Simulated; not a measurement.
Input

```yaml
crystal:
  lattice:
    - [2.7647758836, 0.0, 0.0]
    - [-1.3823879418, 2.3943661509, 0.0]
    - [0.0, 0.0, 9.2808360001]
  atoms:
    - { symbol: Pt, position: [1.0, 1.0, 0.0] }
    - { symbol: Pt, position: [1.0, 1.0, 0.5] }
    - { symbol: Pt, position: [0.3333333333, 0.6666666667, 0.25] }
    - { symbol: Pt, position: [0.6666666667, 0.3333333333, 0.75] }
hamiltonian:
  xc: r2scan
  pseudopotentials:
    kind: paw
    paw:
      Pt: "pseudopotentials/Pt.paw"
basis:
  ecutwfc: 500
  fft_grid_basis: typed
kpoints:
  mp_grid: { grid: [17, 17, 5], shift: [0, 0, 0] }
magnetization:
  spin_polarized: false
scf:
  occupations: { method: fermi_dirac, width: 0.1 }
```

and its output:

```
Engine: dft, x86_64-unknown-linux-gnu
Pseudopotentials: kind: paw
Pseudopotential: Pt, paw, valence charge 18, recommended cutoff 500 eV (meta_gga) 
Functional definition: r2SCAN
  parameter k0 = 0.174
  parameter k1 = 0.065
  parameter a1 = 4.9479
  exchange = r2scan_x(k0 = k0, k1 = k1, a1 = a1)
  correlation = r2scan_c
Crystal: 4 atoms, lattice volume = 61.438 Å³
Basis set: ecut = 500 eV, 1521 PW (Γ), exchange–correlation on 96×96×288 points (64 copies of the dense FFT grid, shifted against one another)
Bands: 44, of which v1, the nominal top of the filled ones, is band 36 counted from 1 (35 counted from 0)
Symmetry: 24 space group operations
Space group: P63/mmc (ITA 194), of the structure as read, at distance tolerance 3.9e-5 Å
k-points: 99 of 1445
Non-local potential: Pt, projectors of the file, l = 0: 3, l = 1: 2, l = 2: 2, l = 3: 1
PAW form: soft (Blöchl's): semilocal exchange-correlation on the pseudo side does not see the compensation charge
PAW frozen core: Pt, regenerated for the run's functional (the file was generated under x = pbe(κ = 0.804, μ = 0.2195149727645171), c = pbe(β = 0.06672455060314922))
PAW one-centre angular grid: Pt, 590 points (default); XC on 160 Gauss nodes
Initial density: superposition of atomic densities (neutral atoms: chi_scale 0, normalization atom), corrected by the library's trained network
Initial wavefunctions: pseudopotential atomic-orbital guess
Functional: x = r2scan, c = r2scan; τ floored in thin density (d = 2e-4 eV/Å³)
SCF iter   1: F=—  HF=-50147.116459 eV  |F-HF|=—  |Δ(HF+E_count)|=         —  Δρ=1.43e-2  dr2=9.44e-2  dr2_τ=4.08e-2  ethr=1.77e-3  ⟨swp⟩=6.2  Hψ=15922  notcnv=0  defer=13
SCF iter   2: F=—  HF=-50147.130292 eV  |F-HF|=—  |Δ(HF+E_count)|=   1.38e-2  Δρ=6.82e-3  dr2=1.74e-2  dr2_τ=3.07e-3  ethr=1.31e-4  ⟨swp⟩=2.2  Hψ=7092  notcnv=0  defer=71
SCF iter   3: F=—  HF=-50147.131709 eV  |F-HF|=—  |Δ(HF+E_count)|=   1.42e-3  Δρ=2.76e-3  dr2=6.16e-3  dr2_τ=1.00e-3  ethr=2.42e-5  ⟨swp⟩=2.0  Hψ=6013  notcnv=0  defer=71
SCF iter   4: F=—  HF=-50147.131771 eV  |F-HF|=—  |Δ(HF+E_count)|=   6.22e-5  Δρ=1.13e-3  dr2=6.48e-4  dr2_τ=8.61e-5  ethr=8.55e-6  ⟨swp⟩=1.0  Hψ=4236  notcnv=0  defer=71
SCF iter   5: F=—  HF=-50147.131972 eV  |F-HF|=—  |Δ(HF+E_count)|=   2.01e-4  Δρ=3.05e-4  dr2=3.87e-5  dr2_τ=2.88e-6  ethr=9.00e-7  ⟨swp⟩=2.2  Hψ=6228  notcnv=0  defer=71
SCF iter   6: F=—  HF=-50147.132030 eV  |F-HF|=—  |Δ(HF+E_count)|=   5.77e-5  Δρ=8.43e-5  dr2=4.18e-6  dr2_τ=2.21e-7  ethr=5.37e-8  ⟨swp⟩=2.2  Hψ=6797  notcnv=0  defer=71
SCF iter   7: F=-50147.132035 eV  HF=-50147.132035 eV  |F-HF|=1.27e-7  |Δ(HF+E_count)|=   5.23e-6  Δρ=1.54e-5  dr2=8.81e-8  dr2_τ=2.28e-8  ethr=1.39e-10  ⟨swp⟩=2.0  Hψ=13042  notcnv=0
SCF 1 converged in 7 iterations: F = -50147.132035 eV  dr2 = 8.81e-8
SCF converged after 7 iterations
Free energy (F): -50147.132035 eV
Harris-Foulkes:  -50147.132035 eV  (|F-HF|=1.27e-7)
Internal energy: -50146.921162 eV  (E = F + TS)
E sigma→0 (E₀):  -50147.026598 eV
Entropy (-TS):   -0.210873 eV (-52.718 meV/atom)
Fermi energy:    22.576270 eV
--- Per-component energies (eV) ---
  E_band       = -621.571607
  E_kinetic    = 2551.438205
  E_local      = -5963.465201  (includes V_loc(G=0)·N_el)
  E_nonlocal   = 808.462639
  E_hartree    = 2218.309949
  E_xc         = -1000.522453
  E_vxc        = -1350.203321  (∫ρ·V_xc dr)
  E_paw        = -37919.593255  (= ΣΔE_a)
  E_vpaw       = -1190.700712  (= ΣTr[D̂ρ^β])
  E_aug_tail   = 0.000610  (compensation charges beyond the density's cutoff)
  E_vtau       = 86.259316  (kinetic-family band-sum trace: ∫τ·v_τ [+ j·A + Jᵃ·Aᵃ] dr)
  E_ewald      = -10840.625678
  E_core_change = -0.925978  (= ΣΔE_core)
  E_smearing   = -0.210873  (= −TS)
  E_closure    = -0.000000  (closes the sum)
  Σ components = -50147.132035   (vs F -50147.132035, Δ=0.00e0)
```

Command:

```sh
dft run input.yaml --threads 1 --pin off --max-ram 3584MiB --backend cpu --events-out ev --progress --plain --runs-dir out
```

On 1 thread of Intel(R) Xeon(R) Platinum 8259CL CPU @ 2.50GHz (Skylake/Cascade Lake) (shared host) this took about 30 s of wall time and 27 s of CPU time.
